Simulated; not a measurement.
MgSe:

```xyz
2
Lattice="4.4903 0.0000 0.0000 -2.2451 3.8887 0.0000 0.0000 0.0000 2.7588" Properties=species:S:1:pos:R:3 pbc="T T T"
Mg    0.0000    0.0000    0.0000
Se    2.2451    1.2962    1.3794
```

The cell was built by a generator and needn't be a form met in nature.

| Item | Value |
| --- | --- |
| Program | unnamed code |
| Task | relaxation of cell and atoms |
| Functional | RPBE |
| Potentials or basis | built-in PAW |
| Cutoff | 420 eV (not typed: the program's choice for these potentials) |
| k mesh | 7 × 7 × 10 |
| Occupations | fermi-dirac, width 0.05 eV |
| Spin | no spin polarisation |

At the start: volume 24.09 Å³/atom.

Problem. Where does the relaxation end?

Solution. It ends after 13 steps and the volume is 22.52 Å³/atom (-6.5 %); space group P-6m2 (No. 187, to 0.05 Å).

The path:
```tsv
step	energy change (eV)	largest force (eV/Å)	volume (Å³)
1	0.0000	0.0000	48.17
2	-0.1574	0.0000	50.10
3	-0.4149	0.0000	50.67
4	-0.6889	0.0000	50.45
5	-1.0417	0.0000	48.43
6	-1.2626	0.0000	45.62
7	-1.2823	0.0000	44.25
8	-1.2833	0.0000	44.63
9	-1.2833	0.0000	44.73
10	-1.2974	0.0000	44.73
11	-1.2986	0.0000	45.00
12	-1.2987	0.0000	45.04
13	-1.2987	0.0000	45.04
```

Final structure:
```
CELL_PARAMETERS angstrom
3.84704 0.00000 0.00000
-1.92352 3.33163 0.00000
0.00000 0.00000 3.51417
ATOMIC_POSITIONS crystal
Mg 0.00000 0.00000 0.00000
Se 0.66667 0.33333 0.50000
```

Caveat: the plane-wave basis is chosen anew once the cell has moved, so the energies of steps on either side of that aren't comparable; the PAW data sets come from PBE, with cores solved anew for the run's functional, which leaves a small shift of forces and pressure.

Timing: the RPBE cell relaxation behind this (2 atoms in its input) took 25 s of wall time on 2 threads of Arm Neoverse V2, with a peak memory of 0.35 GiB. The command was `dft run input.yaml --threads 2 --pin off --max-ram 5632MiB --backend cpu --events-out ev --progress --plain --runs-dir out`. The host was shared, and the program was a development build.
